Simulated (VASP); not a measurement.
# Al₂Pt: band structure

Al₂Pt, Fm-3m (no. 225), 3 atoms in the cell. PBE, spin-orbit coupling; PAW potentials Pt, Al (PBE set).

What the run is for: bands; Route: KPOINTS_OPT.

## Input

INCAR:
```
SYSTEM = Al2Pt
GGA = PE
LSORBIT = .TRUE.
MAGMOM = 0 0 0 0 0 0 0 0 0
LORBIT = 11
ISMEAR = -1
SIGMA = 0.02
LWAVE = .FALSE.
LCHARG = .FALSE.
NBANDS = 68
PREC = Accurate
LASPH = .TRUE.
LREAL = .FALSE.
ALGO = Normal
EDIFF = 1E-7
NELM = 200
GGA_COMPAT = .FALSE.
ENCUT = 480
LMAXMIX = 4
KPAR = 2
```

KPOINTS:
```
Automatic mesh
0
Gamma
  13 13 13
  0 0 0
```

KPOINTS_OPT:
```
path GXWKGLUWLK,UX
12
line-mode
reciprocal
 0.0000000000  0.0000000000  0.0000000000  G
 0.5000000000  0.0000000000  0.5000000000  X

 0.5000000000  0.0000000000  0.5000000000  X
 0.5000000000  0.2500000000  0.7500000000  W

 0.5000000000  0.2500000000  0.7500000000  W
 0.3750000000  0.3750000000  0.7500000000  K

 0.3750000000  0.3750000000  0.7500000000  K
 0.0000000000  0.0000000000  0.0000000000  G

 0.0000000000  0.0000000000  0.0000000000  G
 0.5000000000  0.5000000000  0.5000000000  L

 0.5000000000  0.5000000000  0.5000000000  L
 0.6250000000  0.2500000000  0.6250000000  U

 0.6250000000  0.2500000000  0.6250000000  U
 0.5000000000  0.2500000000  0.7500000000  W

 0.5000000000  0.2500000000  0.7500000000  W
 0.5000000000  0.5000000000  0.5000000000  L

 0.5000000000  0.5000000000  0.5000000000  L
 0.3750000000  0.3750000000  0.7500000000  K

 0.6250000000  0.2500000000  0.6250000000  U
 0.5000000000  0.0000000000  0.5000000000  X
```

POSCAR:
```
Al2Pt
1.0
    0.0000000000      2.9550000000      2.9550000000
    2.9550000000      0.0000000000      2.9550000000
    2.9550000000      2.9550000000      0.0000000000
Pt Al
1 2
Direct
    0.0000000000      0.0000000000      0.0000000000
    0.7500000000      0.7500000000      0.7500000000
    0.2500000000      0.2500000000      0.2500000000
```

Commands:
```
cat potpaw_PBE.64/Pt/POTCAR potpaw_PBE.64/Al/POTCAR > POTCAR
mpirun -np 2 vasp_ncl > vasp.out
```

## Result

- Smallest gap over path and mesh (eV): 0.000
- Fermi level (eV): 7.876

VASP 6.6.1 took 344 s on 2 cores (Intel Xeon 6975P-C (Granite Rapids)), a shared host.
